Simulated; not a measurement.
# CaO: the band gap up the ladder of functionals

The task here is to estimate one member of a computed series from the others.

Program: an electronic-structure code. PAW datasets, plane waves. Spin-unpolarised throughout. Whether this structure exists isn't addressed.

## The cell

The cell was relaxed beforehand with r2SCAN.

In-plane lattice: a = 3.760 Å, b = 3.760 Å, γ = 120.0°; thickness between the outer nuclei 0.00 Å. Near Ca stand 3 O at 2.17 Å; near O stand 3 Ca at 2.17 Å.

Structure file:

```xyz
2
Lattice="3.7604 0.0000 0.0000 -1.8802 3.2566 0.0000 0.0000 0.0000 24.6000" Properties=species:S:1:pos:R:3 pbc="T T F"
Ca    0.0000    2.1711    8.2000
O     1.8802    1.0855    8.2000
```
Two periodic directions, a and b.

Set-up of the first run:

File input.yaml:

```yaml
crystal:
  lattice:
    - [3.7603991159, 0.0, 0.0]
    - [-1.880199558, 3.2566011628, 0.0]
    - [0.0, 0.0, 24.6]
  atoms:
    - { symbol: Ca, position: [0.3333333333, 0.6666666667, 0.3333333333] }
    - { symbol: O, position: [0.6666666667, 0.3333333333, 0.3333333333] }
  periodic: [true, true, false]
kpoints:
  mp_grid: { grid: [12, 12, 1] }
  band_path:
    path:
      - [0, 0, 0]
      - [0.5, 0, 0]
      - [0.3333333333333, 0.3333333333333, 0]
      - [0, 0, 0]
    npoints: 10
hamiltonian:
  xc: pbe
scf:
  occupations: { method: fermi_dirac, width: 0.02 }
  n_extra_bands: 4
output:
  forces: true
  stress: true
  eigenvalues: true
  write_density: true
  write_potential: true
  elf: true
  volumetric_format: npy
```

On the command line:

```sh
> dft run input.yaml --threads 2 --pin off --max-ram 20275MiB --backend cpu --events-out ev --progress --plain --runs-dir out
```

Among the steps run: PBE band path; r2SCAN; Single point with HSE06; PBE0 at the same geometry; LDA at the same geometry; Single point with r2SCAN0; Single point with Hartree-Fock.

One of the session's tables, all rows but one given; the rest of the session is left out.

```
       level  gap (eV)
         PBE      2.57
      r2SCAN      3.10
       HSE06      3.83
        PBE0      4.55
         LDA      2.66
     r2SCAN0      4.90
Hartree-Fock         ?
```

**Question.** Estimate the row for Hartree-Fock.

As computed: gap (eV): 9.35. In the column «gap (eV)» it is the highest.

Meshes: PBE 12×12×1, r2SCAN 12×12×1, HSE06 6×6×1, PBE0 6×6×1, LDA 12×12×1, r2SCAN0 6×6×1, Hartree-Fock 6×6×1

Against HSE06, PBE is short by 1.26 eV, at 67 % of it, and r2SCAN 81 %. PBE0 lies 0.72 eV above HSE06, which differs from it by screening the long-range exchange. The levels disagree on whether the gap is direct.

Caveats from the session: Warnings in the runs' records: stress exchange threshold loose, stress scf threshold loose, xc potential rough in thin density.

Timing: 7 timed runs behind this (inputs of 2 atoms) took 3.5 to 24 s of wall time each (median 13 s), on 2 threads of AMD EPYC 7R13 (Zen 3), plus one NVIDIA H100 GPU for 4 of the runs. Among them: LDA single point, 3.5 s on 2 threads; PBE band structure, 5.2 s on 2 threads; r2SCAN single point, 8.7 s on 2 threads; PBE0 single point, 13 s on one NVIDIA H100 GPU, with 2 threads; HSE06 single point, 17 s on one NVIDIA H100 GPU, with 2 threads; r2SCAN0 single point, 22 s on one NVIDIA H100 GPU, with 2 threads. The times give a sense of scale, and aren't a controlled comparison. The hosts were shared, and the program was a development build.
